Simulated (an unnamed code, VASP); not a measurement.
## One calculation of B, two programs

INCAR

```
SYSTEM = B
PREC = Accurate
ENCUT = 600
EDIFF = 1E-6
ISMEAR = 0
SIGMA = 0.1
LREAL = .FALSE.
LASPH = .TRUE.
NELM = 80
ALGO = Normal
ISIF = 3
LWAVE = .FALSE.
LCHARG = .FALSE.
GGA = PE
IBRION = 2
NSW = 90
EDIFFG = -0.04
```

The input KPOINTS:

```
Automatic mesh
0
G
  6 6 6
  0 0 0
```

Contents of POSCAR:

```
B
1.0
    3.3297619700      0.0000000000      0.0000000000
    0.0000000000      3.3297619700      0.0000000000
    0.0000000000      0.0000000000      2.6853065600
B
4
Direct
    0.8083300300      0.1916699700      0.0000000000
    0.1916699700      0.8083300300      0.0000000000
    0.3083300300      0.3083300300      0.5000000000
    0.6916699700      0.6916699700      0.5000000000
```

Input for the unnamed code:

```yaml
crystal:
  lattice:
    - [3.32976197, 0.0, 0.0]
    - [0.0, 3.32976197, 0.0]
    - [0.0, 0.0, 2.68530656]
  atoms:
    - { symbol: B, position: [0.80833003, 0.19166997, 0.0] }
    - { symbol: B, position: [0.19166997, 0.80833003, 0.0] }
    - { symbol: B, position: [0.30833003, 0.30833003, 0.5] }
    - { symbol: B, position: [0.69166997, 0.69166997, 0.5] }
basis:
  ecutwfc: 420
kpoints:
  mp_grid: { grid: [6, 6, 6] }
hamiltonian:
  xc: pbe
scf:
  occupations: { method: gaussian, width: 0.1 }
  lower_state_search: "off"
output:
  forces: true
  stress: true
  eigenvalues: true
relax:
  adjacent_minimum: "off"
  f_tol: 0.04
  max_steps: 70
  cell: { stress_tol: 0.4 }
```

Alike in both runs: task relaxation of cell and atoms; functional PBE; k mesh 6 × 6 × 6; occupations gaussian, width 0.1 eV; no spin polarisation.

|  | VASP | unnamed code |
| --- | --- | --- |
| version | VASP 6.6.1 | unnamed code |
| potentials or method | VASP PAW PBE potentials, release 64 (B) | scalar-relativistic, plane waves, PAW |
| plane-wave cutoff (eV) | 600 | 420 |
| valence electrons in the cell | 12 | 12 |

The unnamed code gave:

- gap on the k mesh at the Fermi level, each at its own relaxed structure (eV): none
- relaxed volume (Å³/atom): 6.16
- relaxed cell length with the largest relative difference (Å): 2.974
- energy change over the relaxation (meV/atom): -297

Problem. Estimate VASP's values.

Solution. gap on the k mesh at the Fermi level, each at its own relaxed structure (eV): none; relaxed volume (Å³/atom): 6.18; relaxed cell length with the largest relative difference (Å): 2.978; energy change over the relaxation (meV/atom): -297.

A gap of «none» marks a metal or a gap that the smearing closes.

Caveats: the k mesh is coarse (spacing up to 0.39 Å⁻¹), so the values aren't converged; the volume moved by over 15 % (VASP).

Run times:

- unnamed code: 13 s of wall time on 1 thread of an Arm Neoverse N1, started by `dft run input.yaml --threads 1 --pin off --max-ram 2560MiB --backend cpu --events-out ev --progress --plain --runs-dir out`.

Each run was timed once on a host shared with other jobs, which can slow it. The unnamed code's time covers its whole relaxation, of 9 steps. The unnamed code was a development build. These times show the scale of the cost.
